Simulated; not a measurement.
Charge transition levels of Se started on a N site next to H started in the widest void in wurtzite GaN

Supercell of 97 atoms (a = 9.548 Å, b = 11.025 Å, c = 10.371 Å, α = 90.00°, β = 90.00°, γ = 90.00°), the single k point (¼, ¼, ¼) without its symmetry partners, the program with PAW and plane waves, without spin–orbit coupling. Each charge state was relaxed with PBEsol; other functionals are single points on PBEsol atoms; where several starts ran, each row takes the lowest. The valence top and gap of the host come from its small cell on a dense mesh, with the band extrema sought between the mesh points, lined up by the mean potential. Energies hold the monopole and alignment terms (assumed dielectric constant 9.5) and put the Fermi level at the host's valence top.

PBEsol (host gap 1.87 eV):

```
charge  energy less that of q = +1 (eV)  moment (μB)  nearest atoms to the placed atom or the middle of the vacant sites (Å)
    +1                            0.000          1.0                                      Ga 2.30, Ga 2.32, Ga 2.33, Ga 2.33
     0                            1.235  0 (no spin)                                      Ga 2.28, Ga 2.31, Ga 2.31, Ga 2.33
```

Problem. Where do the PBEsol transition levels lie? A level (q/q′) is [E(q′) − E(q)]/(q − q′).

Solution. Among the charges computed, from the valence top: (+1/0) at 1.23 eV.

HSE06 (host gap 3.19 eV):

```csv
charge,energy less that of q = +1 (eV),moment (μB),nearest atoms to the placed atom or the middle of the vacant sites (Å)
+1,0.000,1.0,"Ga 2.30, Ga 2.32, Ga 2.33, Ga 2.33"
0,1.901,0 (no spin),"Ga 2.28, Ga 2.31, Ga 2.31, Ga 2.33"
```

Problem. Where do the HSE06 transition levels lie? A level (q/q′) is [E(q′) − E(q)]/(q − q′).

Solution. Among the charges computed, from the valence top: (+1/0) at 1.90 eV.

Problem. By HSE06 the formation energies against the elements at the valence top are 3.01 eV (q = +1), 4.91 eV (q = 0). Which of these states is stable with the Fermi level 2.39 eV above the valence top?

Solution. E(q) + q·E_F gives 5.40 eV (q = +1), 4.91 eV (q = 0), so q = 0 (charges beyond the list could lie lower).

Each state relaxed from few starts and may have missed a lower structure; the structure can change with the charge, also beyond the atoms listed.

The pair acts as a deep donor: the (+1/0) level lies somewhat above midgap with both functionals, so the neutral state is favoured over the singly positive one in n-type material. Se brings one valence electron more than the N it replaces, and H adds another. The positive state therefore keeps one unpaired electron, in line with its moment, and the neutral state pairs it. The level's depth suggests that these electrons occupy a localised orbital rather than a shallow, conduction-band-like state, possibly one of Ga–Se antibonding or hydridic character. The Ga–Se distances barely change with charge, which gives no sign of a large rearrangement around Se, and no Se–H bond forms in either state. The level sits higher above the valence top in HSE06, probably in large part because exact exchange lowers the N 2p band edge. Electron counting makes the doubly positive state the natural closed shell, and without its energy it remains open whether the singly positive state is ever the ground state or is skipped in a negative-U transition.

Wall-clock times, where recorded: PBEsol single point (5 runs, 2 to 96 atoms), 1.5 to 31 s each on 2 to 8 threads, plus one NVIDIA GB300 GPU for 2 of the runs; PBEsol relaxation (2 runs, 97 atoms), 8.2 to 8.8 s each on one NVIDIA GB200 GPU, with 8 threads; HSE06 single point (7 runs, 2 to 97 atoms), 2.8 s to 13 min each on 2 to 8 threads, plus one NVIDIA GB200 or GB300 GPU for 4 of the runs. They ran on 2 to 8 threads of Arm Neoverse V2 or Intel Xeon at 2.6 GHz (where recorded), plus one NVIDIA GB200 or GB300 GPU for 8 of the runs. This isn't a like-for-like benchmark. Some machines were shared, so the times are rough. The program was a development build.
